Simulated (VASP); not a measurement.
Here is a VASP 6.6.1 calculation.

File INCAR:

```
PREC = Accurate
ENCUT = 520
EDIFF = 1E-6
ISMEAR = 0
SIGMA = 0.05
LREAL = False
LASPH = True
NELM = 150
ALGO = Normal
ISIF = 2
LWAVE = False
LCHARG = False
GGA = PE
NBANDS = 15
```

Contents of KPOINTS:

```
regular mesh
0
Gamma
  7 7 7
```

POSCAR

```
NiO
1.0
    0.0000000000      2.2835484600      2.2835484600
    2.2835484600      0.0000000000      2.2835484600
    2.2835484600      2.2835484600      0.0000000000
Ni O
1 1
Direct
    0.0000000000      0.0000000000      0.0000000000
    0.2500000000      0.2500000000      0.2500000000
```

Potentials or basis: VASP PAW PBE potentials, release 64 (Ni, O).

Run with:

```sh
$ cat potpaw_PBE.64/Ni/POTCAR potpaw_PBE.64/O/POTCAR > POTCAR
$ mpirun -np 1 vasp_std > vasp.out
```

Q: Predict the band gap on the k mesh.

A: None (metal or under the smearing width).

Q: Predict the pressure.

A: -11.8 GPa.

Caveat: the run has no spin polarisation; semilocal functionals often make such compounds metallic where correlation or magnetic order opens a gap, which also shifts bond lengths. Spin polarisation is off, so any magnetic state and its effect on volume and gap are missing.

Timing: the PBE single point behind this (2 atoms in its input) took 5.3 s on one MPI rank of AMD EPYC 9R45 (Zen 5). The host was shared, so the time is rough.
